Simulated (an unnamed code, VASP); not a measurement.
CsBr in VASP and in the unnamed code

```xyz
2
Lattice="0.0000 3.5408 3.5408 3.5408 0.0000 3.5408 3.5408 3.5408 0.0000" Properties=species:S:1:pos:R:3 pbc="T T T"
Cs    0.0000    0.0000    0.0000
Br    3.5408    3.5408    3.5408
```

The cell was built by a generator and needn't be a form met in nature.

Alike in both runs: task relaxation of cell and atoms; functional PBE; k mesh 6 × 6 × 6; no spin polarisation.

|  | VASP | unnamed code |
| --- | --- | --- |
| version | VASP 6.6.1 | unnamed code |
| potentials or method | VASP PAW PBE potentials, release 64 (Cs_sv, Br) | PAW plane waves |
| plane-wave cutoff (eV) | 600 | 420 |
| occupations | fermi-dirac, width 0.1 eV | fermi-dirac |
| valence electrons in the cell | 16 | 16 |

VASP gave:

- gap on the k mesh at the Fermi level, each at its own relaxed structure (eV): 4.25
- relaxed volume (Å³/atom): 50.72
- relaxed cell length with the largest relative difference (Å): 5.235
- energy change over the relaxation (meV/atom): -32

Estimate the unnamed code's values.

gap on the k mesh at the Fermi level, each at its own relaxed structure (eV): 4.28; relaxed volume (Å³/atom): 50.37; relaxed cell length with the largest relative difference (Å): 5.223; energy change over the relaxation (meV/atom): -31.

Caveats: spin-orbit coupling is left out, which moves the levels of the heavy elements. PBE gaps usually lie below the measured ones, often by a third to a half.

Run times:

|  | VASP | unnamed code |
| --- | --- | --- |
| wall time | not given | 5.1 s |
| run on | 1 core | 1 thread |
| processor | AMD EPYC 9R45 (Zen 5) | Intel Xeon Platinum 8559C (Emerald Rapids) |
| launch command | `mpirun -np 1 vasp_std > vasp.out` | `dft run input.yaml --threads 1 --pin off --max-ram 2560MiB --backend cpu --events-out ev --progress --plain --runs-dir out` |

Each time is that of a single run on a shared host, so it is rough. The unnamed code's time covers its whole relaxation, of 5 steps. The unnamed code was a development build.
